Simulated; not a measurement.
# Calculated with an electronic-structure code: SbRh, relaxation

Launch command:

```bash
dft run input.yaml --threads 2 --pin off --max-ram 4096MiB --backend cpu --events-out ev --progress --plain --runs-dir out
```

The input file (plane waves):

```yaml
crystal:
  lattice:
    - [6.387014, -3.7e-05, 7.2e-05]
    - [-3.4e-05, 6.002253, 0.000256]
    - [4.4e-05, 0.000167, 3.908538]
  atoms:
    - { symbol: Rh, position: [0.191912, 0.004548, 0.237773] }
    - { symbol: Rh, position: [0.79403, 0.988954, 0.735168] }
    - { symbol: Rh, position: [0.684944, 0.489007, 0.742108] }
    - { symbol: Rh, position: [0.32899, 0.522511, 0.258476] }
    - { symbol: Sb, position: [0.606996, 0.180219, 0.257893] }
    - { symbol: Sb, position: [0.436946, 0.815129, 0.727417] }
    - { symbol: Sb, position: [0.111202, 0.308933, 0.777058] }
    - { symbol: Sb, position: [0.889705, 0.68819, 0.254441] }
kpoints:
  mp_grid: { grid: [3, 3, 5], shift: [0.0, 0.0, 0.5] }
magnetization:
  spin_polarized: true
scf:
  occupations: { method: fermi_dirac }
  lower_state_search: "off"
hamiltonian:
  pseudopotentials: { kind: paw }
  xc: r2scan
basis:
  ecutwfc: 500
  fft_grid_basis: typed
relax:
  max_steps: 40
  cell: { p_target: 20.0 }
  f_tol: 0.03
output:
  forces: true
  stress: true
  eigenvalues: true
  populations: true
  elf: true
  write_potential: true
  volumetric_format: npy
  dos:
    e_range: [-12, 8]
    de: 0.05
    projected: { site_lists: { Rh: [Rh], Sb: [Sb] } }
  bader: false
checkpoint:
  read: saved_state
```

Origin of the cell: a strained cell with displaced atoms, so it need not be a known compound.

The smearing width isn't typed, so it takes its default of 0.1 eV.

The saved state is a converged single point of the same cell.

Steps («new basis» is an SCF on plane waves selected anew at the same cell):

```csv
step,ΔH (meV/atom),max force component (eV/Å),P (GPa),volume (Å³),SCF iterations,step was
1,0.0,2.657,0.61,149.84,9,accepted
2,-233.4,0.718,25.45,131.51,10,accepted
3,-247.9,0.074,19.80,134.19,10,accepted
4,-248.1,0.042,19.90,133.99,8,accepted
5,-248.2,0.002,19.99,134.00,7,accepted
6,-248.0,0.002,19.98,134.00,7,new basis
7,-248.0,0.001,20.00,133.98,6,accepted
8,-248.0,0.001,20.00,133.98,4,new basis
```

Step 1, with forces in eV/Å:

```xyz
8
Lattice="6.387 0.000 0.000 0.000 6.002 0.000 0.000 0.000 3.909" Properties=species:S:1:pos:R:3:forces:R:3 pbc="T T T" step=1
Rh    1.226    0.027    0.929    0.357   -0.162    0.235
Rh    5.071    5.936    2.874    1.990    0.268    0.862
Rh    4.375    2.935    2.901    1.023   -0.423    0.438
Rh    2.101    3.136    1.010   -0.592   -1.042   -0.085
Sb    3.877    1.082    1.008   -1.193    1.744   -0.929
Sb    2.791    4.893    2.843   -2.657   -0.430    0.747
Sb    0.710    1.854    3.037   -0.466   -0.082   -0.867
Sb    5.683    4.131    0.995    1.537    0.127   -0.401
```

Step 2, with forces in eV/Å:

```xyz
8
Lattice="6.079 -0.004 0.014 -0.004 5.760 -0.003 0.009 -0.002 3.756" Properties=species:S:1:pos:R:3:forces:R:3 pbc="T T T" step=2
Rh    1.182    0.032    0.911   -0.091    0.280    0.265
Rh    4.916    5.703    2.800    0.718   -0.112    0.183
Rh    4.226    2.797    2.821    0.193    0.259    0.068
Rh    1.948    2.950    0.967   -0.407    0.025   -0.140
Sb    3.635    1.118    0.940    0.134   -0.511   -0.064
Sb    2.530    4.672    2.792   -0.348   -0.025    0.293
Sb    0.644    1.777    2.855   -0.432   -0.078   -0.497
Sb    5.526    3.951    0.946    0.233    0.161   -0.107
```

Step 3, with forces in eV/Å:

```xyz
8
Lattice="6.071 0.006 -0.002 0.006 5.838 0.001 -0.001 0.001 3.786" Properties=species:S:1:pos:R:3:forces:R:3 pbc="T T T" step=3
Rh    1.191    0.064    0.941   -0.064   -0.026    0.009
Rh    4.951    5.777    2.833    0.073    0.026    0.005
Rh    4.231    2.857    2.835   -0.074    0.010   -0.006
Rh    1.913    2.984    0.943    0.069   -0.016   -0.010
Sb    3.642    1.119    0.940    0.015   -0.045    0.000
Sb    2.502    4.722    2.836   -0.018    0.049   -0.003
Sb    0.607    1.800    2.835    0.015    0.050    0.003
Sb    5.537    4.041    0.941   -0.016   -0.048    0.002
```

Step 4, with forces in eV/Å:

```xyz
8
Lattice="6.069 -0.002 0.001 -0.001 5.825 0.000 0.000 0.000 3.790" Properties=species:S:1:pos:R:3:forces:R:3 pbc="T T T" step=4
Rh    1.182    0.061    0.943    0.026    0.014   -0.001
Rh    4.954    5.759    2.838   -0.026   -0.014    0.001
Rh    4.216    2.846    2.838    0.022   -0.007    0.000
Rh    1.920    2.974    0.943   -0.022    0.006    0.000
Sb    3.644    1.101    0.944   -0.008    0.042   -0.002
Sb    2.492    4.719    2.838    0.007   -0.041    0.004
Sb    0.609    1.807    2.838    0.001   -0.041   -0.004
Sb    5.527    4.013    0.943    0.001    0.041    0.002
```

Step 8, with forces in eV/Å:

```xyz
8
Lattice="6.069 0.000 0.000 0.000 5.836 0.000 0.000 0.000 3.783" Properties=species:S:1:pos:R:3:forces:R:3 pbc="T T T" step=8
Rh    1.185    0.062    0.941    0.000    0.000    0.000
Rh    4.952    5.770    2.833    0.000    0.000    0.000
Rh    4.219    2.852    2.833    0.000    0.000    0.000
Rh    1.918    2.980    0.941    0.000    0.000    0.000
Sb    3.641    1.109    0.941    0.001   -0.001    0.000
Sb    2.495    4.723    2.833   -0.001    0.001    0.000
Sb    0.607    1.805    2.833    0.001    0.001    0.000
Sb    5.529    4.027    0.941   -0.001   -0.001    0.000
```

| Property | Result |
| --- | --- |
| Enthalpy lowered by | 248.0 meV/atom |
| Volume change | -10.58 % |
| Final pressure | 20.00 GPa |
| Relaxation steps listed | 8 |
| Gap on the mesh | none (metal) |

Caveats: no moments, though an odd count or open d shells may carry them; no spin-orbit coupling, though heavy elements are present; spin is on but no moment was typed; the k mesh is coarse if the cell is a metal.

It ran for 2.7 min on 2 threads of Intel(R) Xeon(R) 6975P-C (Granite Rapids), with other jobs on the host, peak memory 1 GiB, from a saved density.
